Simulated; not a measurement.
This AlB2Sb3 structure is the end of a relaxation. The cell was found from a proposed guess, not taken from experiment.

All numbers below come from DFT PBE, scalar-relativistic, plane waves, PAW. Cutoff 420 eV, Γ-centred mesh, Gaussian smearing, no spin polarisation.

```cif
data_structure
_symmetry_space_group_name_H-M 'P 1'
_symmetry_Int_Tables_number 1
_cell_length_a 6.8562
_cell_length_b 6.8562
_cell_length_c 6.8562
_cell_angle_alpha 146.851
_cell_angle_beta 60.189
_cell_angle_gamma 131.291
_cell_volume 131.21
loop_
_atom_site_label
_atom_site_type_symbol
_atom_site_fract_x
_atom_site_fract_y
_atom_site_fract_z
_atom_site_occupancy
Al1 Al 0.00181 0.00181 0.00000 1
B1 B 0.33034 0.00188 0.32846 1
B2 B 0.67342 0.00188 0.67154 1
Sb1 Sb 0.45817 0.27411 0.18406 1
Sb2 Sb 0.09006 0.27411 0.81594 1
Sb3 Sb 0.69620 0.19620 0.50000 1
```

Energies over the elements count from the elements' standard structures at the same level, with no fitted energy shifts.

(1) Find its symmetry and describe it.

(2) How far does it lie from the elements in energy?

(3) Is it a metal?

Results:

(1) Imm2 (No. 44), with Al and B ordered on zinc blende sites. Conventional cell: a = 3.912 Å, b = 11.864 Å, c = 5.655 Å. Around Al lie 4 Sb at 2.61–2.67 Å; B has 4 Sb at 2.30–2.35 Å; Sb on a site of symmetry m is surrounded by 3 B at 2.30–2.35 Å and 1 Al at 2.67 Å; Sb on a site of symmetry mm2 has 2 B at 2.31 Å and 2 Al at 2.61 Å.

(2) +0.306 eV/atom. A positive value: parting into the elements would lower its energy.

(3) No, the gap on the 12×12×12 mesh is 0.26 eV.

The last run used a 12×12×12 mesh for its 6-atom cell and Gaussian smearing of 0.01 eV. Spin–orbit coupling, which can matter for Sb, is left out. Kohn–Sham gaps at this level usually fall short of measured ones. The missing spin–orbit coupling can work the other way here. Small gaps are read on the mesh alone, and bands can cross between its points. A structure relaxed within its symmetry needn't be a true minimum. Another cell of the same search, in Cmc2_1, lies 24 meV/atom lower, so this cell isn't the stable form at this level.

Time and hardware: 3 of the runs behind this (PBE cell relaxation; inputs of 6 to 12 atoms) needed 63 s to 7.2 min of wall time each, on one thread of Intel Xeon at 2.7 GHz. Launch command: `dft run input.yaml --threads 1 --pin off --max-ram 2560MiB --backend cpu --events-out ev --progress --plain --runs-dir out`. The hosts were shared, and the program was a development build.
